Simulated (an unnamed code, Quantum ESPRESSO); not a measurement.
# C chain with one B atom in line: ballistic transmission, part 2 of 5

How well does the junction conduct in the ballistic limit? It is: C chain with one B atom in line.

Quantum ESPRESSO 7.5; plane-wave DFT, PBE, GBRV ultrasoft pseudopotentials; cross-check by the unnamed code with PAW datasets.

So far. Step 2 (Self-consistent run): The run needed 19 iterations to bring the estimated error under 1e-07 Ry; the largest force on any atom, held or free, is 2.10 eV/Å.

**3. Transmission with pwcond.x**

Level of this step: transmission by pwcond, lead and junction from one cell; plane-wave DFT, PBE, GBRV ultrasoft pseudopotentials (Quantum ESPRESSO).

prefixt takes both regions from one run: the lead from 0 to bdl, the scattering region from bdl to bds (units of alat). ikind = 1 puts the same lead on both sides. The program's T_tot counts both spins in a run without spin; the tables below give T per spin.

Input file cond.in:

```
&inputcond
  outdir = './out'
  prefixt = 'scf'
  tran_file = 'cond.dat'
  bdl = 0.6826666667
  bds = 2.2424266667
  ikind = 1
  ewind = 4.0
  epsproj = 1e-05
  nz1 = 7
  energy0 = 2.0
  denergy = -0.1
/
1
  0.00000000 0.00000000 1.00000000
41
```

On the command line:

```sh
$ OMP_NUM_THREADS=1 mpirun -n 2 pwcond.x -in cond.in > cond.out
```

The log of the run:

```text
[banner, memory and clock lines left out]
Program PWCOND v.7.5 starts

          URL

     ./out/scf.save/

     IMPORTANT: XC functional enforced from input :
     Exchange-correlation= PBE
                           (   1   4   3   4   0   0   0)
     Any further DFT definition will be discarded
     Please, verify this is what you really want

     negative rho (up, down):  9.079E-04 0.000E+00
     Reading collected, re-writing distributed wavefunctions

===== INPUT FILE containing all the regions =====

     GEOMETRY:

     lattice parameter (alat)  =      14.1729  a.u.
     the volume                =    6384.0847 (a.u.)^3
     the cross section         =     200.8724 (a.u.)^2
     l of the unit cell        =       2.2424 (alat)
     number of atoms/cell      =           13
     number of atomic types    =            2

     crystal axes: (cart. coord. in units of alat)
               a(1) = (  1.0000  0.0000  0.0000 )
               a(2) = (  0.0000  1.0000  0.0000 )
               a(3) = (  0.0000  0.0000  2.2424 )

   Cartesian axes

     site n.     atom                  positions (alat units)
          1        C      tau(  1)=(  0.5000  0.5000  2.2424  )
          2        C      tau(  2)=(  0.5000  0.5000  0.1707  )
          3        C      tau(  3)=(  0.5000  0.5000  0.3413  )
          4        C      tau(  4)=(  0.5000  0.5000  0.5120  )
          5        C      tau(  5)=(  0.5000  0.5000  0.6827  )
          6        C      tau(  6)=(  0.5000  0.5000  0.8533  )
          7        B      tau(  7)=(  0.5000  0.5000  1.0359  )
          8        C      tau(  8)=(  0.5000  0.5000  1.2184  )
          9        C      tau(  9)=(  0.5000  0.5000  1.3891  )
         10        C      tau( 10)=(  0.5000  0.5000  1.5598  )
         11        C      tau( 11)=(  0.5000  0.5000  1.7304  )
         12        C      tau( 12)=(  0.5000  0.5000  1.9011  )
         13        C      tau( 13)=(  0.5000  0.5000  2.0718  )

     nr1s                      =           54
     nr2s                      =           54
     nr3s                      =          120
     nr1sx                     =           54
     nr2sx                     =           54
     nr3sx                     =          120
     nr1                       =           60
     nr2                       =           60
     nr3                       =          135
     nr1x                      =           60
     nr2x                      =           60
     nr3x                      =          135

 _______________________________
  Radii of nonlocal spheres:

     type       ibeta     ang. mom.          radius (alat units)
       C          1         0                    0.0930
       C          2         0                    0.0930
       C          3         1                    0.0930
       C          4         1                    0.0930
       B          1         0                    0.0882
       B          2         0                    0.0882
       B          3         1                    0.0882
       B          4         1                    0.0882
----- General information -----

--- T calc. with identical leads (ikind=1) ---

     nrx                       =           54
     nry                       =           54
     nz1                       =            7

     energy0               =         2.0E+00
     denergy               =        -1.0E-01
     nenergy               =         41
     ecut2d                =         3.4E+01
     ewind                 =         4.0E+00
     epsproj               =         1.0E-05

     number of k_|| points=    1
                       cryst. coord.
        k(    1) = (   0.0000000   0.0000000), wk =   1.0000000
----- Information about left/right lead -----

     nocros                   =            8
     noins                    =           24
     norb                     =           40
     norbf                    =           80
     nrz                      =           37

      iorb      type   ibeta   ang. mom.   m       position (alat)
        1        1       1        0        1   taunew(   1)=(  0.5000  0.5000  0.0000)
        2        1       2        0        1   taunew(   2)=(  0.5000  0.5000  0.0000)
        3        1       3        1        1   taunew(   3)=(  0.5000  0.5000  0.0000)
        4        1       3        1        2   taunew(   4)=(  0.5000  0.5000  0.0000)
        5        1       3        1        3   taunew(   5)=(  0.5000  0.5000  0.0000)
        6        1       4        1        1   taunew(   6)=(  0.5000  0.5000  0.0000)
        7        1       4        1        2   taunew(   7)=(  0.5000  0.5000  0.0000)
        8        1       4        1        3   taunew(   8)=(  0.5000  0.5000  0.0000)
        9        1       1        0        1   taunew(   9)=(  0.5000  0.5000  0.1707)
       10        1       2        0        1   taunew(  10)=(  0.5000  0.5000  0.1707)
       11        1       3        1        1   taunew(  11)=(  0.5000  0.5000  0.1707)
       12        1       3        1        2   taunew(  12)=(  0.5000  0.5000  0.1707)
       13        1       3        1        3   taunew(  13)=(  0.5000  0.5000  0.1707)
       14        1       4        1        1   taunew(  14)=(  0.5000  0.5000  0.1707)
       15        1       4        1        2   taunew(  15)=(  0.5000  0.5000  0.1707)
       16        1       4        1        3   taunew(  16)=(  0.5000  0.5000  0.1707)
       17        1       1        0        1   taunew(  17)=(  0.5000  0.5000  0.3413)
       18        1       2        0        1   taunew(  18)=(  0.5000  0.5000  0.3413)
       19        1       3        1        1   taunew(  19)=(  0.5000  0.5000  0.3413)
       20        1       3        1        2   taunew(  20)=(  0.5000  0.5000  0.3413)
       21        1       3        1        3   taunew(  21)=(  0.5000  0.5000  0.3413)
       22        1       4        1        1   taunew(  22)=(  0.5000  0.5000  0.3413)
       23        1       4        1        2   taunew(  23)=(  0.5000  0.5000  0.3413)
       24        1       4        1        3   taunew(  24)=(  0.5000  0.5000  0.3413)
       25        1       1        0        1   taunew(  25)=(  0.5000  0.5000  0.5120)
       26        1       2        0        1   taunew(  26)=(  0.5000  0.5000  0.5120)
       27        1       3        1        1   taunew(  27)=(  0.5000  0.5000  0.5120)
       28        1       3        1        2   taunew(  28)=(  0.5000  0.5000  0.5120)
       29        1       3        1        3   taunew(  29)=(  0.5000  0.5000  0.5120)
       30        1       4        1        1   taunew(  30)=(  0.5000  0.5000  0.5120)
       31        1       4        1        2   taunew(  31)=(  0.5000  0.5000  0.5120)
[...]
70   1.2967 1.3155 0.0188   00000000000000000000000000000000000000000000000000000000111111111111111100000000
   71   1.3155 1.3343 0.0188   00000000000000000000000000000000000000000000000000000000000000001111111100000000
   72   1.3343 1.3530 0.0188   00000000000000000000000000000000000000000000000000000000000000001111111100000000
   73   1.3530 1.3718 0.0188   00000000000000000000000000000000000000000000000000000000000000001111111100000000
   74   1.3718 1.3906 0.0188   00000000000000000000000000000000000000000000000000000000000000001111111100000000
   75   1.3906 1.4094 0.0188   00000000000000000000000000000000000000000000000000000000000000001111111100000000
   76   1.4094 1.4282 0.0188   00000000000000000000000000000000000000000000000000000000000000001111111100000000
   77   1.4282 1.4470 0.0188   00000000000000000000000000000000000000000000000000000000000000001111111100000000
   78   1.4470 1.4658 0.0188   00000000000000000000000000000000000000000000000000000000000000001111111100000000
   79   1.4658 1.4846 0.0188   00000000000000000000000000000000000000000000000000000000000000001111111111111111
   80   1.4846 1.5034 0.0188   00000000000000000000000000000000000000000000000000000000000000000000000011111111
   81   1.5034 1.5222 0.0188   00000000000000000000000000000000000000000000000000000000000000000000000011111111
   82   1.5222 1.5410 0.0188   00000000000000000000000000000000000000000000000000000000000000000000000011111111
   83   1.5410 1.5598 0.0188   00000000000000000000000000000000000000000000000000000000000000000000000011111111
 ngper, shell number =          545          70
 ngper, n2d =          545         110
---  E-Ef =    2.0000000  k =    0.0000000   0.0000000
---  ie =          1  ik =          1
 Nchannels of the left tip =            2
 Right moving states:
   k1(2pi/a)   k2(2pi/a)   E-Ef (eV)
   0.1630749   0.0000040   2.0000000
   0.1631837   0.0000040   2.0000000
 Left moving states:
   k1(2pi/a)   k2(2pi/a)   E-Ef (eV)
  -0.1630749   0.0000040   2.0000000
  -0.1631837   0.0000040   2.0000000

 to transmit
 Band j to band i transmissions and reflections:
    j         i     |T_ij|^2    |R_ij|^2

    1 -->     1     0.90382     0.09618
    1 -->     2     0.00000     0.00000
   Total T_j, R_j =    0.90382  0.09618

    2 -->     1     0.00000     0.00000
    2 -->     2     0.90372     0.09628
   Total T_j, R_j =    0.90372  0.09628

E-Ef(ev), T(x2 spins) =    2.0000000   3.6150775
---  E-Ef =    1.9000000  k =    0.0000000   0.0000000
---  ie =          2  ik =          1
 Nchannels of the left tip =            2
 Right moving states:
   k1(2pi/a)   k2(2pi/a)   E-Ef (eV)
   0.1546613   0.0000040   1.9000000
   0.1547702   0.0000040   1.9000000
 Left moving states:
   k1(2pi/a)   k2(2pi/a)   E-Ef (eV)
  -0.1546613   0.0000040   1.9000000
  -0.1547702   0.0000040   1.9000000

 to transmit
 Band j to band i transmissions and reflections:
    j         i     |T_ij|^2    |R_ij|^2

    1 -->     1     0.90190     0.09810
    1 -->     2     0.00000     0.00000
   Total T_j, R_j =    0.90190  0.09810

    2 -->     1     0.00000     0.00000
    2 -->     2     0.90180     0.09820
   Total T_j, R_j =    0.90180  0.09820

E-Ef(ev), T(x2 spins) =    1.9000000   3.6073960
---  E-Ef =    1.8000000  k =    0.0000000   0.0000000
---  ie =          3  ik =          1
 Nchannels of the left tip =            2
 Right moving states:
   k1(2pi/a)   k2(2pi/a)   E-Ef (eV)
   0.1461974   0.0000040   1.8000000
   0.1463064   0.0000040   1.8000000
 Left moving states:
   k1(2pi/a)   k2(2pi/a)   E-Ef (eV)
  -0.1461974   0.0000040   1.8000000
  -0.1463064   0.0000040   1.8000000

 to transmit
 Band j to band i transmissions and reflections:
    j         i     |T_ij|^2    |R_ij|^2

    1 -->     1     0.89991     0.10009
    1 -->     2     0.00000     0.00000
   Total T_j, R_j =    0.89991  0.10009

    2 -->     1     0.00000     0.00000
    2 -->     2     0.89981     0.10019
   Total T_j, R_j =    0.89981  0.10019

E-Ef(ev), T(x2 spins) =    1.8000000   3.5994360
[... further energies and points left out ...]
---  E-Ef =   -1.8000000  k =    0.0000000   0.0000000
---  ie =         39  ik =          1
 Nchannels of the left tip =            2
 Right moving states:
   k1(2pi/a)   k2(2pi/a)   E-Ef (eV)
  -0.2082802   0.0000037  -1.8000000
  -0.2084088   0.0000037  -1.8000000
 Left moving states:
   k1(2pi/a)   k2(2pi/a)   E-Ef (eV)
   0.2082802   0.0000037  -1.8000000
   0.2084088   0.0000037  -1.8000000

 to transmit
 Band j to band i transmissions and reflections:
    j         i     |T_ij|^2    |R_ij|^2

    1 -->     1     0.61563     0.38434
    1 -->     2     0.00000     0.00002
   Total T_j, R_j =    0.61563  0.38437

    2 -->     1     0.00000     0.00002
    2 -->     2     0.61571     0.38427
   Total T_j, R_j =    0.61571  0.38429

E-Ef(ev), T(x2 spins) =   -1.8000000   2.4626904
---  E-Ef =   -1.9000000  k =    0.0000000   0.0000000
---  ie =         40  ik =          1
 Nchannels of the left tip =            2
 Right moving states:
   k1(2pi/a)   k2(2pi/a)   E-Ef (eV)
  -0.2202361   0.0000037  -1.9000000
  -0.2203660   0.0000037  -1.9000000
 Left moving states:
   k1(2pi/a)   k2(2pi/a)   E-Ef (eV)
   0.2202361   0.0000037  -1.9000000
   0.2203660   0.0000037  -1.9000000

 to transmit
 Band j to band i transmissions and reflections:
    j         i     |T_ij|^2    |R_ij|^2

    1 -->     1     0.60004     0.39993
    1 -->     2     0.00000     0.00003
   Total T_j, R_j =    0.60004  0.39996

    2 -->     1     0.00000     0.00003
    2 -->     2     0.60011     0.39986
   Total T_j, R_j =    0.60011  0.39989

E-Ef(ev), T(x2 spins) =   -1.9000000   2.4003020
---  E-Ef =   -2.0000000  k =    0.0000000   0.0000000
---  ie =         41  ik =          1
 Nchannels of the left tip =            2
 Right moving states:
   k1(2pi/a)   k2(2pi/a)   E-Ef (eV)
  -0.2323696   0.0000036  -2.0000000
  -0.2325008   0.0000036  -2.0000000
 Left moving states:
   k1(2pi/a)   k2(2pi/a)   E-Ef (eV)
   0.2323696   0.0000036  -2.0000000
   0.2325008   0.0000036  -2.0000000

 to transmit
 Band j to band i transmissions and reflections:
    j         i     |T_ij|^2    |R_ij|^2

    1 -->     1     0.58395     0.41601
    1 -->     2     0.00000     0.00004
   Total T_j, R_j =    0.58395  0.41605

    2 -->     1     0.00000     0.00004
    2 -->     2     0.58402     0.41594
   Total T_j, R_j =    0.58402  0.41598

E-Ef(ev), T(x2 spins) =   -2.0000000   2.3359428
   T_tot     2.00000      0.36151E+01
   T_tot     1.90000      0.36074E+01
   T_tot     1.80000      0.35994E+01
   T_tot     1.70000      0.35911E+01
   T_tot     1.60000      0.35822E+01
   T_tot     1.50000      0.35727E+01
   T_tot     1.40000      0.35623E+01
   T_tot     1.30000      0.35509E+01
   T_tot     1.20000      0.35381E+01
   T_tot     1.10000      0.35238E+01
   T_tot     1.00000      0.35074E+01
   T_tot     0.90000      0.34885E+01
   T_tot     0.80000      0.34662E+01
   T_tot     0.70000      0.34393E+01
   T_tot     0.60000      0.34054E+01
   T_tot     0.50000      0.33592E+01
   T_tot     0.40000      0.32861E+01
   T_tot     0.30000      0.31195E+01
   T_tot     0.20000      0.12692E+01
   T_tot     0.10000      0.36734E+01
   T_tot    -0.00000      0.35019E+01
   T_tot    -0.10000      0.34123E+01
   T_tot    -0.20000      0.33479E+01
   T_tot    -0.30000      0.32924E+01
   T_tot    -0.40000      0.32402E+01
   T_tot    -0.50000      0.31890E+01
   T_tot    -0.60000      0.31376E+01
   T_tot    -0.70000      0.30857E+01
   T_tot    -0.80000      0.30330E+01
   T_tot    -0.90000      0.29794E+01
   T_tot    -1.00000      0.29250E+01
   T_tot    -1.10000      0.28697E+01
   T_tot    -1.20000      0.28138E+01
   T_tot    -1.30000      0.27571E+01
   T_tot    -1.40000      0.26998E+01
   T_tot    -1.50000      0.26419E+01
   T_tot    -1.60000      0.25832E+01
   T_tot    -1.70000      0.25235E+01
   T_tot    -1.80000      0.24627E+01
   T_tot    -1.90000      0.24003E+01
   T_tot    -2.00000      0.23359E+01

Note: The following floating-point exceptions are signalling: IEEE_UNDERFLOW_FLAG
Note: The following floating-point exceptions are signalling: IEEE_UNDERFLOW_FLAG
```

Numbers from this step:

| Quantity | Value |
| --- | --- |
| lead channels at the Fermi level, one spin | 2 |
| transmission at the Fermi level, one spin | 1.751 |
| conductance | 1.751 G₀ |

Per spin. The open channels stays at 2 for energy from -2 to 2 eV.

Per spin. Table of transmission by energy, zero at the Fermi level:

```
energy (eV)  transmission
      -2.00          1.17
      -1.90          1.20
      -1.80          1.23
      -1.70          1.26
      -1.60          1.29
      -1.50          1.32
      -1.40          1.35
      -1.20          1.41
      -1.10          1.43
      -1.00          1.46
      -0.90          1.49
      -0.80          1.52
      -0.70          1.54
      -0.60          1.57
      -0.50          1.59
      -0.40          1.62
      -0.30          1.65
      -0.20          1.67
      -0.10          1.71
       0.00          1.75
       0.10          1.84
       0.20         0.635
       0.30          1.56
       0.40          1.64
       0.50          1.68
       0.60          1.70
       0.70          1.72
       0.80          1.73
       0.90          1.74
       1.00          1.75
       1.10          1.76
       1.20          1.77
       1.40          1.78
       1.50          1.79
       1.60          1.79
       1.70          1.80
       1.80          1.80
       1.90          1.80
       2.00          1.81
```

At no point does T exceed the number of channels.

(Continued in part 3 of 5.)

[Logs are printed without paths, hosts, clocks, repeated set-up lines and the standing remarks that a program may print on its own settings, such as how far it seeks lower states.]

[Hosts, paths, dates, database ids (printed as entryN), source tags and the programs' standing remarks are cut or masked in the printed files.]

[Maps of the electrostatic potential energy from the unnamed code leave out the sawtooth potential of an applied field or a dipole correction, so their vacuum need not be flat; planar profiles and work functions include it.]
